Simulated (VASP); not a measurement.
Results of a VASP single-point calculation on Mg₂Ge (strained antifluorite)

POSCAR

```
Ge Mg
 1.0000000000000000
     0.1061033746000000    3.2892046119999998    3.2892046119999998
     3.2892046119999998    0.1061033746000000    3.2892046119999998
     3.2892046119999998    3.2892046119999998    0.1061033746000000
 Ge  Mg
   1   2
Cartesian
  0.0000000000000000  0.0000000000000000  0.0000000000000000
  1.6711281496499999  1.6711281496499999  1.6711281496499999
  5.0133844489500010  5.0133844489500010  5.0133844489500010
```

| Item | Value |
| --- | --- |
| gap between bands v and c | 0.01 eV |
| least direct gap | 0.65 eV |
| largest force | 0.03 eV/Å |

Band v is the last that the valence electrons fill when counted band by band, and c is the next. Levels in eV from the top of v:

| point | v−1 | v | c | c+1 |
| --- | --- | --- | --- | --- |
| Γ | 0.00 | 0.00 | 0.65 | 2.41 |
| X | -2.16 | -1.89 | 0.01 | 0.50 |
| K | -3.53 | -1.58 | 0.79 | 2.67 |
| L | -0.63 | -0.63 | 1.07 | 2.87 |
| W | -3.63 | -2.68 | 2.61 | 3.22 |

Question: Which of these levels of theory gave these results?
A. PBE with spin–orbit coupling
B. PBEsol
C. HSE06
D. LDA
E. PBE
F. r²SCAN
G. PBE0

Answer: E.

The INCAR was:

```
LELF = .TRUE.
ENCUT = 520
NELM = 120
NBANDS = 16
LREAL = .FALSE.
IBRION = -1
LCHARG = .TRUE.
PREC = Accurate
EDIFF = 1E-7
GGA = PE
ISMEAR = -1
ISIF = 2
LWAVE = .FALSE.
NSW = 0
LASPH = .TRUE.
SIGMA = 0.02
```

Run time: the PBE single point behind this (3 atoms in its input) took 73 s (wall time) on one MPI rank of Intel Xeon Platinum 8488C. Launch command: `mpirun -np 1 vasp_std`. The host was shared, so the time is rough.
